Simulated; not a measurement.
HfTi3N4: rattling a relaxed structure

It was reached by relaxing an invented guess, and it needn't be the stable form of this composition.

All numbers below come from DFT PBE, scalar-relativistic, plane waves, PAW. Plane waves to 420 eV, a k mesh through Γ of 12×12×6 on the computed 8-atom cell and Gaussian smearing (0.10 eV); no spin polarisation.

The cell below (8 atoms, space group P4/mmm (No. 123)) is relaxed within its symmetry.

```
Hf Ti N
1.0
     3.07378    0.00000    0.00000
     0.00000    3.07378    0.00000
     0.00000    0.00000    8.67570
Hf Ti N
1 3 4
Cartesian
  0.0000 0.0000 0.0000
  1.5369 1.5369 2.2881
  0.0000 0.0000 4.3378
  1.5369 1.5369 6.3876
  0.0000 0.0000 2.2192
  1.5369 1.5369 4.3378
  0.0000 0.0000 6.4565
  1.5369 1.5369 0.0000
```

For the test it was strained at random (σ = 1.5 % a component), the atoms were moved at random (σ = 0.15 Å), and all was relaxed again on a coarse 8×8×4 mesh (in the run’s order of axes) with 0.20 eV smearing, with no symmetry imposed.

Spin–orbit coupling, which can matter for Hf, is left out.

Question: What happens?

Answer: It returns, within 1 meV/atom of the unmoved cell on that mesh and with the same symmetry when read at 0.1 Å. So it is stable against the distortions that fit this cell and that this random move excites. Modes that don't fit the cell aren't tested.

Wall times with 8 atoms in the input, where recorded: PBE single point, 12 s; PBE cell relaxation (2 runs), 2.1 to 7.6 min each. They ran on one thread of Arm Neoverse V1. Launch command: `dft run input.yaml --threads 1 --pin off --max-ram 2560MiB --backend cpu --events-out ev --progress --plain --runs-dir out`. Each time covers all that its run computed. The hosts were shared with other jobs. The program was a development build.
